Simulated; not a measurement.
**A strain series on TlI (CsCl type): uniaxial along [111], other directions held**

TlI, CsCl type, relaxed with r2SCAN, then strained (uniaxial along [111], other directions held; changes of length per length, axes as in the cell below) with the atoms relaxed again within the symmetry that is left. The symmetry is Pm-3m (No. 221, cubic); conventional cell a = 4.244 Å, 38.22 Å³ an atom. Tl has 8 I at 3.68 Å; I has 8 Tl at 3.68 Å. Calculated for a static, non-magnetic cell.

```
CELL_PARAMETERS angstrom
4.24414 0.00000 0.00000
0.00000 4.24414 0.00000
0.00000 0.00000 4.24414
ATOMIC_POSITIONS crystal
Tl 0.00000 0.00000 0.00000
I 0.50000 0.50000 0.50000
```

Gaps are the least over each mesh (r2SCAN 6×6×6, HSE06 4×4×4 when unstrained) and the special points, which keep their unstrained names; stress is the change from the unstrained cell, compression positive.

```tsv
strain (%)	gap, r2SCAN (eV)	gap, HSE06 (eV)	edges, HSE06	stress along the strain, r2SCAN (GPa)	energy rise, r2SCAN (meV/atom)
0.0	2.070	2.373	(0.169, 0.172, 0.172) → R	0.00	0.0
+2.19	2.072	2.387	(0.161, 0.161, -0.188) → R	-0.54	1.4
+3.69	2.074	2.398	(0.154, 0.156, -0.201) → R	-0.81	3.8
+5.52	2.080	2.412	(0.146, 0.146, -0.219) → R	-1.06	7.8
```

Spin-orbit coupling is left out; in compounds of Pb, Bi, Tl or Hg it can lower a gap by up to about 1 eV, split its edges or invert the bands.

Where an edge lies off the special points, it is a point of the mesh or the k point where a search put PBE's edge or least direct gap, reused for the other functionals, whose own edges may lie a little apart.

Coordinates of k points refer to the reciprocal vectors of the primitive cell of the runs.

The meshes of the hybrids are coarse, so their gaps aren't converged to the digits shown.

Run times: 12 timed runs behind this (inputs of 2 atoms) took 4.7 s to 2.9 min of wall time each (median 36 s), on 2 to 4 threads of Intel Xeon at 2.5 GHz (Skylake/Cascade Lake), where recorded. Of these: r2SCAN single point (4 runs), 4.7 to 12 s each on 2 to 4 threads; PBE band structure, 8.7 s on 2 threads; PBE relaxation, 37 s on 2 threads; HSE06 single point (4 runs), 60 s to 2.9 min each on 2 to 4 threads. The times give a sense of scale, and aren't a controlled comparison. Some hosts were shared, so the times are rough. The program was a development build.
